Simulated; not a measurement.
Method: DFT PBE, scalar-relativistic, plane waves, PAW. All cells share a 420 eV cutoff and Γ-centred k meshes spaced at most about 0.3 Å⁻¹ (about 0.25 or finer for metals, 2π included). No spin polarisation.

Temperature and zero-point effects are left out.

Two forms of In6GeO were relaxed alike.

A.

Space group R-3:H (No. 148). a = 6.711 Å, b = 6.711 Å, c = 14.747 Å, α = 90.00°, β = 90.00°, γ = 120.00°
```
atom  site  symmetry       x       y       z
  In   18f         1  0.3613  0.2979  0.0774
  Ge    3b       -3.  0.3333  0.6667  0.1667
   O    3a       -3.  0.0000  0.0000  0.0000
```

B.

Space group Cm (No. 8). a = 7.106 Å, b = 10.615 Å, c = 6.299 Å, α = 90.00°, β = 123.51°, γ = 90.00°
```csv
atom,site,symmetry,x,y,z
In,2a,m,0.1243,0.0000,0.6984
In,2a,m,0.5392,0.0000,0.3717
In,4b,1,0.1720,0.6694,0.9616
In,4b,1,0.7250,0.7277,0.4558
Ge,2a,m,0.0478,0.0000,0.1033
O,2a,m,0.4987,0.0000,0.9931
```

Problem. Which form is favoured at zero pressure, and by what margin per atom?

Solution. B is lower, by 80 meV/atom. A has space group R-3 (No. 148), 24.0 Å³/atom and no gap on its mesh; B has space group Cm (No. 8), 24.8 Å³/atom and no gap. Counting Ge or In atoms around O (for each partner element, those within 1.25 times its shortest distance or 1.15 times the sum of covalent radii, where it is the nearest in units of that sum or under 1.3; the shortest distance is added where it is long for a bond), A has O 6 from 2.5 Å and B has O 4. The lower one is the more open, so pressure narrows the difference. In A, around In lie 1 O at 2.52 Å, 1 Ge at 2.89 Å and 3 In at 3.09–3.20 Å; Ge is surrounded by 6 In at 2.89 Å; O is surrounded by 6 In at 2.52 Å. In B, around In on a site of symmetry m lie 1 O at 2.25 Å, 1 Ge at 2.89 Å, 2 In at 3.15 Å, 8 In at 3.47–3.82 Å and 1 Ge at 3.48 Å; Ge is surrounded by 6 In at 2.89–3.04 Å; O is surrounded by 4 In at 2.24–2.25 Å, 2 Ge at 3.57–3.63 Å and 4 In at 3.72–3.78 Å; 3 more sites not described. Origin: A, invented; B, invented, then shaken at random and relaxed again.

Cells relaxed within their symmetry can be saddle points.
